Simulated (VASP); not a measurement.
# WS2 in VASP: single point with PBEsol+D3(BJ)

Aim: the single point of WS2 with PBEsol+D3(BJ).

Program: VASP 6.6.1. These are calculated values, not measurements. Logs are shortened: lines on timing, memory, paths and dates and some standing lists are left out, and cuts for length are marked.

## (1) Starting point

The cell holds a slab with vacuum, 3 atoms: a = 3.124 Å, b = 3.124 Å, c = 27.435 Å, α = 90.00°, β = 90.00°, γ = 120.00°.

The cell was built by a generator and needn't be a form met in nature.

## (2) Single point, PBEsol+D3(BJ)

Contents of INCAR:

```
SYSTEM = WS2
PREC = Accurate ; ENCUT = 520
EDIFF = 1E-7 ; ISMEAR = 0
SIGMA = 0.04 ; LREAL = .False.
LASPH = .True. ; NELM = 100
ALGO = Fast ; ISIF = 2
LWAVE = .False. ; LCHARG = .False.
LDIPOL = .True. ; IDIPOL = 3
DIPOL = 0.5 0.5 0.676 ; GGA = PS
IVDW = 12 ; NBANDS = 20
```

Contents of KPOINTS:

```
regular mesh
0
Gamma
  18 18 1
  0 0 0
```

Contents of POSCAR:

```
WS2
1.0
    3.1236330269      0.0000000000      0.0000000000
   -1.5618165135      2.7051455534      0.0000000000
    0.0000000000      0.0000000000     27.4354155915
S W
2 1
Direct
    0.6666666667      0.3333333333      0.6176666098
    0.6666666667      0.3333333333      0.7334612600
    0.0000000000      1.0000000000      0.6763158037
```

Potentials or basis: VASP PAW PBE potentials, release 64 (S, W_sv).

On the command line:

```sh
> cat potpaw_PBE.64/S/POTCAR potpaw_PBE.64/W_sv/POTCAR > POTCAR
> mpirun -np 1 vasp_std > vasp.out
```

OUTCAR:

```text
SYSTEM = WS2
   PREC = Accurate
   ENCUT = 520
   EDIFF = 1E-7
   ISMEAR = 0
   LREAL = .False.
   LASPH = .True.
   NELM = 100
   ISIF = 2
   GGA = PS
   IVDW = 12
 IVDW          = 12

 ion  position               nearest neighbor table
   1  0.667  0.333  0.618-   3 2.42   3 2.42   3 2.42
   2  0.667  0.333  0.733-   3 2.39   3 2.39   3 2.39
   3  0.000  0.000  0.676-   2 2.39   2 2.39   2 2.39   1 2.42   1 2.42   1 2.42

  LATTYP: Found a hexagonal cell.
 ALAT       =     3.1236330269
 C/A-ratio  =     8.7831750258

  Lattice vectors:

 A1 = (   3.1236330269,   0.0000000000,   0.0000000000)
 A2 = (  -1.5618165135,   2.7051455534,   0.0000000000)
 A3 = (   0.0000000000,   0.0000000000,  27.4354155915)

Analysis of symmetry for initial positions (statically):
=====================================================================
 Subroutine PRICEL returns:
 Original cell was already a primitive cell.

 Routine SETGRP: Setting up the symmetry group for a
 hexagonal supercell.

 Subroutine GETGRP returns: Found  6 space group operations
 (whereof  6 operations were pure point group operations)
 out of a pool of 24 trial point group operations.

The static configuration has the point symmetry C_3v.

Analysis of symmetry for dynamics (positions and initial velocities):
=====================================================================
 Subroutine PRICEL returns:
 Original cell was already a primitive cell.

 Routine SETGRP: Setting up the symmetry group for a
 hexagonal supercell.

 Subroutine GETGRP returns: Found  6 space group operations
 (whereof  6 operations were pure point group operations)
 out of a pool of 24 trial point group operations.

The dynamic configuration has the point symmetry C_3v.

 Subroutine INISYM returns: Found  6 space group operations
 (whereof  6 operations are pure point group operations),
 and found     1 'primitive' translations

----------------------------------------------------------------------------------------

                                     Primitive cell

  volume of cell :     231.8260

  direct lattice vectors                    reciprocal lattice vectors
     3.123633027  0.000000000  0.000000000     0.320140039  0.184832938  0.000000000
    -1.561816513  2.705145553  0.000000000     0.000000000  0.369665876  0.000000000
     0.000000000  0.000000000 27.435415591     0.000000000  0.000000000  0.036449238

  length of vectors
     3.123633027  3.123633027 27.435415591     0.369665876  0.369665876  0.036449238

  position of ions in fractional coordinates (direct lattice)
     0.666666667  0.333333333  0.617666610
     0.666666667  0.333333333  0.733461260
     0.000000000  0.000000000  0.676315804

  ion indices of the primitive-cell ions
   primitive index   ion index
                 1           1
                 2           2
                 3           3

----------------------------------------------------------------------------------------

 KPOINTS: regular mesh

Automatic generation of k-mesh.
 Grid dimensions read from file:
 generate k-points for:   18   18    1

 Generating k-lattice:

  Cartesian coordinates                     Fractional coordinates (reciprocal lattice)
     0.017785558  0.010268497  0.000000000     0.055555556  0.000000000  0.000000000
     0.000000000  0.020536993  0.000000000     0.000000000  0.055555556  0.000000000
     0.000000000  0.000000000  0.036449238     0.000000000  0.000000000  1.000000000

  Length of vectors
     0.020536993  0.020536993  0.036449238

  Shift w.r.t. Gamma in fractional coordinates (k-lattice)
     0.000000000  0.000000000  0.000000000

 Subroutine IBZKPT returns following result:
 ===========================================

 Found     37 irreducible k-points:

 Following reciprocal coordinates:
            Coordinates               Weight
  0.000000  0.000000  0.000000      1.000000
  0.055556  0.000000  0.000000      6.000000
  0.111111  0.000000  0.000000      6.000000
  0.166667  0.000000  0.000000      6.000000
  0.222222  0.000000  0.000000      6.000000
  0.277778  0.000000  0.000000      6.000000
[... 16 lines left out ...]
  0.333333  0.111111  0.000000     12.000000
  0.388889  0.111111  0.000000     12.000000
 [... further k-points ...]
   k-points           NKPTS =     37   k-points in BZ     NKDIM =     37   number of bands    NBANDS=     20
   number of dos      NEDOS =    301   number of ions     NIONS =      3
   total plane-waves  NPLWV = 120960
   dimension x,y,z NGX =    24 NGY =   24 NGZ =  210
   dimension x,y,z NGXF=    48 NGYF=   48 NGZF=  420
   ions per type =               2   1
   NGX,Y,Z   is equivalent  to a cutoff of  12.77, 12.77, 12.73 a.u.
   NGXF,Y,Z  is equivalent  to a cutoff of  25.55, 25.55, 25.45 a.u.
 SYSTEM =  WS2
   PREC   = accura    normal or accurate (medium, high low for compatibility)
   ISTART =      0    job   : 0-new  1-cont  2-samecut
   ICHARG =      2    charge: 1-file 2-atom 10-const
   ISPIN  =      1    spin polarized calculation?
   LNONCOLLINEAR =      F non collinear calculations
   LSORBIT =      F    spin-orbit coupling
   LASPH  =      T    aspherical Exc in radial PAW
   ENCUT  =  520.0 eV  38.22 Ry    6.18 a.u.   5.81  5.81 51.01*2*pi/ulx,y,z
   NELM   =    100;   NELMIN=  2; NELMDL= -5     # of ELM steps
   EDIFF  = 0.1E-06   stopping-criterion for ELM
   LREAL  =      F    real-space projection
   EDIFFG = 0.1E-05   stopping-criterion for IOM
   NSW    =      0    number of steps for IOM
   IBRION =     -1    ionic relax: 0-MD 1-quasi-New 2-CG
   NFREE  =      0    steps in history (QN), initial steepest desc. (CG)
   ISIF   =      2    stress and relaxation
   ISYM   =      2    0-nonsym 1-usesym 2-fastsym
   POTIM  = 0.5000    time-step for ionic-motion
   TEBEG  =    0.0;   TEEND  =   0.0 temperature during run
   PSTRESS=    0.0 pullay stress
   NELECT =      26.0000    total number of electrons
   NUPDOWN=      -1.0000    fix difference up-down
   EMIN   =  10.00;   EMAX   =-10.00  energy-range for DOS
   EFERMI =   0.00;   METHOD = LEGACY
   ISMEAR =     0;   SIGMA  =   0.04  broadening in eV -4-tet -1-fermi 0-gaus
   EFERMI_NEDOS =   21; number of points for ismear=-14 and -15
   IALGO  =     68    algorithm
   IMIX   =      4    mixing-type and parameters
     AMIX     =   0.40;   BMIX     =  1.00
     AMIX_MAG =   1.60;   BMIX_MAG =  1.00
  volume/ion in A,a.u.               =      77.28       521.48
  Fermi-wavevector in a.u.,A,eV,Ry     =   0.789487  1.491915  8.480381  0.623290
  Thomas-Fermi vector in A             =   1.894639
   LORBIT       =      0    0 simple, 1 ext, 2 COOP (PROOUT), +10 PAW based schemes
   GGA     = PS    functional components
   LHFCALC =     F    Hartree Fock is set to
   AEXX    =    0.0000 exact exchange contribution
   IVDW    =    12    specifies the selected vdW correction
   LEPSILON=     F    determine dielectric tensor
   LRPA    =     F    only Hartree local field effects (RPA)
 non-spin polarized calculation
 RMM-DIIS sequential band-by-band and
 Gauss-broadening in eV      SIGMA  =   0.04
  energy-cutoff  :      520.00
  volume of cell :      231.83
 maximum number of plane-waves:      6282
 NGX is ok and might be reduce to    24
   NGX = 11   NGY = 11   NGZ =103

 dipolmoment           0.000000      0.000000     -0.001639 electrons x Angstroem

 number of electron      25.9999997 magnetization

 dipolmoment           0.000000      0.000000      0.001020 electrons x Angstroem

 Free energy of the ion-electron system (eV)
  ---------------------------------------------------
  ext. energy  EPLUGINS =         0.00000000
  ---------------------------------------------------
  free energy    TOTEN  =       -25.23257956 eV

  energy without entropy =      -25.23257956  energy(sigma->0) =      -25.23257956

 E-fermi :  -2.6437     XC(G=0):  -2.8821

 val. band max:       -2.8079330023   @ k =   0.3333   0.3333   0.0000
 cond. band min:      -0.8862994357   @ k =   0.1667   0.1667   0.0000
 fundamental gap:      1.9216335667
 Fermi energy:        -2.6436583510

 k-point     1 :       0.0000    0.0000    0.0000
  band No.  band energies     occupation
      1     -76.7129      2.00000
      2     -41.0027      2.00000
      3     -40.7779      2.00000
      4     -40.7779      2.00000
      5     -17.7268      2.00000
      6     -16.0947      2.00000
[... 12 lines left out ...]
     19       2.5505      0.00000
     20       2.8872      0.00000

 k-point     2 :       0.0556    0.0000    0.0000
  band No.  band energies     occupation
      1     -76.7123      2.00000
      2     -41.0005      2.00000
      3     -40.7904      2.00000
      4     -40.7808      2.00000
      5     -17.6715      2.00000
      6     -16.0731      2.00000
[... 12 lines left out ...]
     19       2.6154      0.00000
     20       3.0538      0.00000

 k-point     3 :       0.1111    0.0000    0.0000
  band No.  band energies     occupation
      1     -76.7103      2.00000
      2     -40.9939      2.00000
      3     -40.8265      2.00000
      4     -40.7891      2.00000
      5     -17.5091      2.00000
      6     -16.0094      2.00000
[... 12 lines left out ...]
     19       2.8067      0.00000
     20       3.4789      0.00000

 k-point     4 :       0.1667    0.0000    0.0000
  band No.  band energies     occupation
      1     -76.7074      2.00000
      2     -40.9839      2.00000
      3     -40.8814      2.00000
      4     -40.8019      2.00000
      5     -17.2505      2.00000
      6     -15.9081      2.00000
[... 12 lines left out ...]
     19       3.1160      0.00000
     20       3.6592      0.00000

 k-point     5 :       0.2222    0.0000    0.0000
  band No.  band energies     occupation
      1     -76.7038      2.00000
      2     -40.9716      2.00000
      3     -40.9479      2.00000
      4     -40.8175      2.00000
      5     -16.9135      2.00000
      6     -15.7769      2.00000
[... 12 lines left out ...]
     19       3.5263      0.00000
     20       4.0084      0.00000

 k-point     6 :       0.2778    0.0000    0.0000
  band No.  band energies     occupation
      1     -76.7000      2.00000
      2     -41.0181      2.00000
      3     -40.9584      2.00000
      4     -40.8340      2.00000
      5     -16.5246      2.00000
      6     -15.6273      2.00000
[... 12 lines left out ...]
     19       4.0014      0.00000
     20       4.5048      0.00000

 k-point     7 :       0.3333    0.0000    0.0000
  band No.  band energies     occupation
      1     -76.6964      2.00000
      2     -41.0832      2.00000
      3     -40.9461      2.00000
      4     -40.8495      2.00000
      5     -16.1210      2.00000
      6     -15.4753      2.00000
[... 12 lines left out ...]
     19       4.4204      0.00000
     20       4.6219      0.00000
[... 277 lines left out ...]
 k-point    20 :       0.1667    0.1111    0.0000
  band No.  band energies     occupation
      1     -76.7025      2.00000
      2     -40.9674      2.00000
      3     -40.9643      2.00000
      4     -40.8326      2.00000
      5     -16.7755      2.00000
      6     -15.7220      2.00000
[... 12 lines left out ...]
     19       3.7151      0.00000
     20       4.1895      0.00000

 k-point    21 :       0.2222    0.1111    0.0000
  band No.  band energies     occupation
      1     -76.6989      2.00000
      2     -41.0255      2.00000
      3     -40.9544      2.00000
      4     -40.8535      2.00000
      5     -16.3997      2.00000
      6     -15.5761      2.00000
[... 12 lines left out ...]
     19       4.2018      0.00000
     20       4.7838      0.00000

 k-point    22 :       0.2778    0.1111    0.0000
  band No.  band energies     occupation
      1     -76.6955      2.00000
      2     -41.0816      2.00000
      3     -40.9428      2.00000
      4     -40.8731      2.00000
      5     -16.0109      2.00000
      6     -15.4270      2.00000
[... 12 lines left out ...]
     19       4.6923      0.00000
     20       4.7055      0.00000

 k-point    23 :       0.3333    0.1111    0.0000
  band No.  band energies     occupation
      1     -76.6927      2.00000
      2     -41.1270      2.00000
      3     -40.9333      2.00000
      4     -40.8892      2.00000
      5     -15.6605      2.00000
      6     -15.2937      2.00000
[... 12 lines left out ...]
     19       5.0228      0.00000
     20       5.1152      0.00000

 k-point    24 :       0.3889    0.1111    0.0000
  band No.  band energies     occupation
      1     -76.6909      2.00000
      2     -41.1564      2.00000
      3     -40.9271      2.00000
      4     -40.8996      2.00000
      5     -15.4129      2.00000
      6     -15.1967      2.00000
[... 12 lines left out ...]
     19       5.3776      0.00000
     20       5.5054      0.00000

 [... further k-points ...]

------------------------ aborting loop because EDIFF is reached ----------------------------------------

 vacuum level on the upper side and lower side of the slab       (xc-potential included)         0.001        -0.021

 Edisp (eV)   -0.75497

 E8    (eV) :    -0.5089

  FORCE on cell =-STRESS in cart. coord.  units (eV):
  Direction    XX          YY          ZZ          XY          YZ          ZX
  --------------------------------------------------------------------------------------
  -------------------------------------------------------------------------------------
  Total      -0.31681    -0.31681    -0.97576     0.00000     0.00000    -0.00000
  in kB      -2.18950    -2.18950    -6.74362     0.00000     0.00000    -0.00000
  external pressure =       -3.71 kB  Pullay stress =        0.00 kB

 VOLUME and BASIS-vectors are now :
 -----------------------------------------------------------------------------
  energy-cutoff  :      520.00
  volume of cell :      231.83
      direct lattice vectors                 reciprocal lattice vectors
     3.123633027  0.000000000  0.000000000     0.320140039  0.184832938  0.000000000
    -1.561816513  2.705145553  0.000000000     0.000000000  0.369665876  0.000000000
     0.000000000  0.000000000 27.435415591     0.000000000  0.000000000  0.036449238

 POSITION                                       TOTAL-FORCE (eV/Angst)
 -----------------------------------------------------------------------------------
      1.56182      0.90172     16.94594        -0.000000      0.000000      0.634636
      1.56182      0.90172     20.12281        -0.000000      0.000000      0.047406
      0.00000      0.00000     18.55501         0.000000      0.000000     -0.682042
 -----------------------------------------------------------------------------------
    total drift:                               -0.000000      0.000000     -0.000226

  FREE ENERGIE OF THE ION-ELECTRON SYSTEM (eV)
  ---------------------------------------------------
  free  energy   TOTEN  =       -25.9875512659 eV

  energy  without entropy=      -25.9875512659  energy(sigma->0) =      -25.98755127

 vacuum level on the upper side and lower side of the slab         2.849         2.827
```

Wall time 4.9 min (1 thread of Intel Xeon Platinum 8488C (Sapphire Rapids), shared host); peak memory 0.43 GiB.

What came out:

| Item | Value |
| --- | --- |
| Free energy | -25.9876 eV |
| Largest force | 0.682 eV/Å |
| Band gap on the k mesh | 1.92 eV, indirect (least direct gap 2.08 eV) |
| Dispersion energy per atom | -0.252 eV |

Forces in eV/Å, atoms in the order of the input:
```
S    0.000  0.000  0.635
S    0.000  0.000  0.047
W    0.000  0.000 -0.682
```

Caveat: the PAW data sets were made with another functional, which shifts forces and pressure a little; spin-orbit coupling is left out, which moves the levels of the heavy elements.
